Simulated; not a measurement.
Bi: single run

Run with:

```bash
dft run input.yaml --threads 1 --pin off --max-ram 2560MiB --backend cpu --events-out ev --progress --plain --runs-dir out
```

input.yaml:

```yaml
crystal:
  lattice:
    - [0.0, 4.86749413, 4.86749413]
    - [4.86749413, 0.0, 4.86749413]
    - [4.86749413, 4.86749413, 0.0]
  atoms:
    - { symbol: Bi, position: [0.0, 0.0, 0.0] }
  symmetry: { tolerance: 0.0003 }
kpoints:
  mp_grid: { grid: [6, 6, 6], shift: [0, 0, 0] }
magnetization:
  spin_polarized: false
scf:
  occupations: { method: fermi_dirac, width: 0.1103 }
  max_iter: 75
hamiltonian:
  pseudopotentials: { kind: paw }
  xc: pbe
basis:
  ecutwfc: 420
output:
  forces: true
  stress: true
  eigenvalues: true
```

Origin of the cell: a known structure type with other elements, at an estimated volume, so it need not be a known compound.

Output (shortened):

```
Pseudopotentials: kind: paw
Pseudopotential: Bi, paw, valence charge 15, recommended cutoff 420 eV (normal), Bi.paw
Functional definition: PBE
  exchange = pbe_x(kappa = kappa, mu = beta*pi^2/3)
  correlation = pbe_c(beta = beta)
Crystal: 1 atoms, lattice volume = 230.646 Å³
Basis set: ecut = 420 eV, 4573 PW (Γ), exchange–correlation on 96×96×96 points (8 copies of the dense FFT grid, shifted against one another)
Bands: 12, of which v1, the nominal top of the filled ones, is band 8 counted from 1 (7 counted from 0)
Symmetry: 48 space group operations
Space group: Fm-3m (ITA 225), of the structure as read, at distance tolerance 1.8e-3 Å
k-points: 16 of 216
Initial density: superposition of atomic densities (neutral atoms: chi_scale 0, normalization atom), corrected by the library's trained network
Functional: x = pbe(κ = 0.804, μ = 0.219515), c = pbe(β = 0.066725)
SCF iter   1: F=—  HF=-12393.192674 eV  Δρ=5.35e-4  dr2=2.79e-3
SCF iter   2: F=—  HF=-12393.191247 eV  Δρ=3.29e-4  dr2=1.11e-3
SCF iter   3: F=—  HF=-12393.190938 eV  Δρ=2.62e-4  dr2=2.47e-4
SCF iter   4: F=—  HF=-12393.190840 eV  Δρ=7.39e-5  dr2=1.29e-5
SCF iter   5: F=—  HF=-12393.190813 eV  Δρ=2.84e-5  dr2=1.09e-6
SCF iter   6: F=-12393.190813 eV  HF=-12393.190813 eV  Δρ=4.58e-6  dr2=3.04e-8
SCF 1 converged in 6 iterations: F = -12393.190813 eV  dr2 = 3.04e-8
SCF converged after 6 iterations
Free energy (F): -12393.190813 eV
Harris-Foulkes:  -12393.190813 eV  (|F-HF|=1.98e-8)
Internal energy: -12392.769571 eV  (E = F + TS)
E sigma→0 (E₀):  -12392.980192 eV
Entropy (-TS):   -0.421242 eV (-421.242 meV/atom)
[… 13 lines left out …]
  E_smearing   = -0.421242  (= −TS)
  Σ components = -12393.190813   (vs F -12393.190813, Δ=0.00e0)
--- Forces (eV/Å), atoms counted from 1 ---
  atom   1  Bi    -0.000000     0.000000     0.000000
  max |Σ_I F_I| component: 0.0 eV/Å
--- Stress (GPa, compression-positive) ---
       -0.152152      -0.000000       0.000000
       -0.000000      -0.152152      -0.000000
       -0.000000       0.000000      -0.152152
  P = ⅓ Tr σ = -0.1522 GPa (-1.522 kbar)
```

Task: What is wrong with this input?

Result: It holds a lattice typed in bohr: `crystal.lattice` scaled. The calculation finished and met its thresholds. Its numbers aren't properties of the system.

It ran for 2.2 s on 1 thread of Intel(R) Xeon(R) Platinum 8375C CPU @ 2.90GHz (Ice Lake) (shared host), peak memory 0.46 GiB, from the program's own first density.
